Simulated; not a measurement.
**How settings move the G0W0 gap of NaYO2 (ordering on rocksalt)**

NaYO2 as one 4-atom ordering (R-3m) on the rocksalt lattice, relaxed with r2SCAN; one-shot G0W0 without spin-orbit coupling. (Calculated; spin-unpolarised; the phase may be known or hypothetical.)

Space group R-3m:H (No. 166). a = 3.403 Å, b = 3.403 Å, c = 16.490 Å, α = 90.00°, β = 90.00°, γ = 120.00°
```
atom  site  symmetry       x       y       z
  Na    3a       -3m  0.0000  0.0000  0.0000
   Y    3b       -3m  0.6667  0.3333  0.8333
   O    6c        3m  0.3333  0.6667  0.9043
```

Gaps are read over the mesh points alone. G0W0 values are finite-basis, finite-mesh values.

| start | potentials | frequency model | mesh | empty bands | screening cutoff (eV) | Kohn-Sham gap (eV) | G0W0 gap (eV) | rough cost |
| --- | --- | --- | --- | --- | --- | --- | --- | --- |
| PBE | PAW | contour deformation | 4×4×4 | 89 | 80 | 4.45 | 5.90 | 120 core-seconds |
| PBE | PAW | contour deformation | 4×4×4 | 207 | 140 | 4.45 | 6.11 | 5 core-minutes |
| PBE | PAW | contour deformation | 4×4×4 | 380 | 210 | 4.45 | 6.23 | 14 core-minutes |
| PBE | PAW | contour deformation | 6×6×6 | 89 | 80 | 4.46 | 5.89 | 17 core-minutes |
| PBE | PAW | Godby-Needs pole | 4×4×4 | 207 | 140 | 4.45 | 6.09 | 7 core-minutes |
| PBE | norm-conserving | contour deformation | 4×4×4 | 207 | 140 | 4.46 | 6.12 | 15 core-minutes |
| LDA | PAW | contour deformation | 4×4×4 | 207 | 140 | 4.27 | 6.16 | 5 core-minutes |
| r2SCAN | PAW | contour deformation | 4×4×4 | 207 | 140 | 5.16 | 6.48 | 5 core-minutes |

Over the mesh points the PBE gap of 4.45 eV becomes a quasiparticle gap of 6.23 eV (direct at Γ), a change of +1.78 eV. Renormalisation factors Z lie between 0.74 and 0.83.

Raising bands and cutoff together moves the gap by +0.21 eV (80 to 140 eV), then +0.12 eV (140 to 210 eV); the last step is still large, so the basis limit isn't reached. A 6×6×6 mesh in place of 4×4×4 changes the opening over PBE by -0.01 eV (the gap on the mesh by -0.01 eV). The Godby-Needs plasmon pole differs from contour deformation by -0.02 eV. Norm-conserving potentials (wave cutoff 1240 eV against 420 eV) shift the quasiparticle gap by +0.01 eV and the PBE gap by +0.01 eV. Starting from LDA (4.27 eV against PBE's 4.45 eV) gives 6.16 eV, +0.05 eV from G0W0@PBE at the same screening cutoff. Starting from r2SCAN (5.16 eV against PBE's 4.45 eV) gives 6.48 eV, +0.37 eV from G0W0@PBE at the same screening cutoff. r2SCAN runs take a wave cutoff of 500 eV.
